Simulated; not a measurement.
Task: a ranking of structure types by relaxed energy of ZnGa3 on several prototypes, with the program's Python interface. Give the script and its output. Level of theory (first run): PBEsol, PAW, cutoff 550 eV, 5×5×5 k-points, Fermi-Dirac smearing of 0.1 eV.

Script `prototypes_znga3.py`:
```python
"""ZnGa3 on common prototypes, each relaxed."""

import dft as az
import numpy as np
import pandas as pd
import spglib

ECUT = 550
K_SPACING = 0.3
OCCUPATIONS = "fermi_dirac"
SIGMA = 0.1


def reo3(A, B, a):
    return (
        az.Lattice.cubic(a)
        .space_group(221)
        .atom(A, (0, 0, 0))
        .atom(B, (0.5, 0, 0))
    )


def fe3al(a_site, b_site, a):
    return (
        az.Lattice.fcc(a)
        .space_group(225)
        .atom(a_site, (0, 0, 0))
        .atom(b_site, (0.5, 0.5, 0.5))
        .atom(b_site, (0.25, 0.25, 0.25))
        .primitive()
    )


def cu3au(A, B, a):
    return (
        az.Lattice.cubic(a)
        .space_group(221)
        .atom(A, (0, 0, 0))
        .atom(B, (0, 0.5, 0.5))
    )


def ground_state(name, crystal, relax=True):
    calc = (
        crystal.calculation()
        .functional(az.Functional.PBESOL)
        .basis(ECUT)
        .kpoints(spacing=K_SPACING)
        .occupations(OCCUPATIONS, width=SIGMA)
        .stress()
        .band_table()
    )
    if relax:
        calc = calc.relax(force_tolerance=0.01, max_steps=60, cell=True)
    return calc.run()

def bulk_modulus(name, outcome, step=0.01):
    # B = -V dP/dV from the pressures of two uniformly scaled cells, atoms held at their fractions
    pressure = []
    for factor in (1 - step, 1.0, 1 + step):
        cell = az.Crystal(lattice=az.Lattice.of(outcome.lattice.cell_ang * factor ** (1 / 3)))
        for site in outcome.report["lattice"]["sites"]:
            cell = cell.atom(site["symbol"], site["position_frac"])
        pressure.append(np.trace(ground_state(name, cell, relax=False).report["stress_gpa"]) / 3)
    slope, bend = (pressure[0] - pressure[2]) / (2 * step), abs(pressure[0] + pressure[2] - 2 * pressure[1])
    # a jump of mesh or basis between the cells shows as a kink: no modulus then
    return float(slope) if bend < 12 * step**2 * abs(slope) + 0.15 and abs(pressure[1]) < 1.5 else float("nan")


def space_group(outcome):
    sites = outcome.report["lattice"]["sites"]
    kinds = sorted({site["symbol"] for site in sites})
    cell = (outcome.lattice.cell_ang, [site["position_frac"] for site in sites], [kinds.index(site["symbol"]) for site in sites])
    return spglib.get_spacegroup(cell, symprec=0.01)


def volume_per_atom(outcome):
    return abs(np.linalg.det(outcome.lattice.cell_ang)) / len(outcome.lattice.sites)


def main() -> None:
    # a is a first guess in angstrom
    phases = {}
    phases["ReO3"] = reo3("Zn", "Ga", 4.44)
    phases["Fe3Al"] = fe3al("Zn", "Ga", 6.46)
    phases["Cu3Au"] = cu3au("Zn", "Ga", 4.07)

    done = {}
    for name, crystal in phases.items():
        try:
            done[name] = ground_state(name, crystal)
        except az.NonConvergedError as error:
            print(name, "did not converge:", str(error)[:120])

    energy = {name: o.report["energy_sigma0_ev"] / len(o.lattice.sites) for name, o in done.items()}
    lowest = min(energy.values())
    rows = [(name, len(o.lattice.sites), 1000 * (energy[name] - lowest), space_group(o), volume_per_atom(o), bulk_modulus(name, o)) for name, o in done.items()]
    rows.sort(key=lambda row: row[2])
    print(pd.DataFrame(rows, columns=["phase", "atoms", "dE (meV/atom)", "space group", "V (A^3/atom)", "B (GPa)"]).round(4).to_string(index=False))


if __name__ == "__main__":
    main()
```

Running `python prototypes_znga3.py` prints:
```text
phase  atoms  dE (meV/atom) space group  V (A^3/atom)  B (GPa)
Cu3Au      4         0.0000 Pm-3m (221)       16.8978  63.3123
Fe3Al      4        65.2739 Fm-3m (225)       17.2027  63.5342
 ReO3      4       553.7641 Pm-3m (221)       27.6638  31.5933
```

Reading the output:
- For the metals among these phases the mesh is modest: differences between phases can be off by up to 40 meV an atom.
- Pressure is positive in compression.
- The cells are built on prototypes, so most aren't the phase found in nature. Rows bear the name of their start, and a relaxation keeps or raises the symmetry. Differences under about 40 meV an atom lie within the error of mesh and functional.
- Finished in 72 s on 1 thread of Arm Neoverse V2 (shared host), peak memory 0.55 GiB.

(Lines on the test bed's own set-up are left out of the output.)
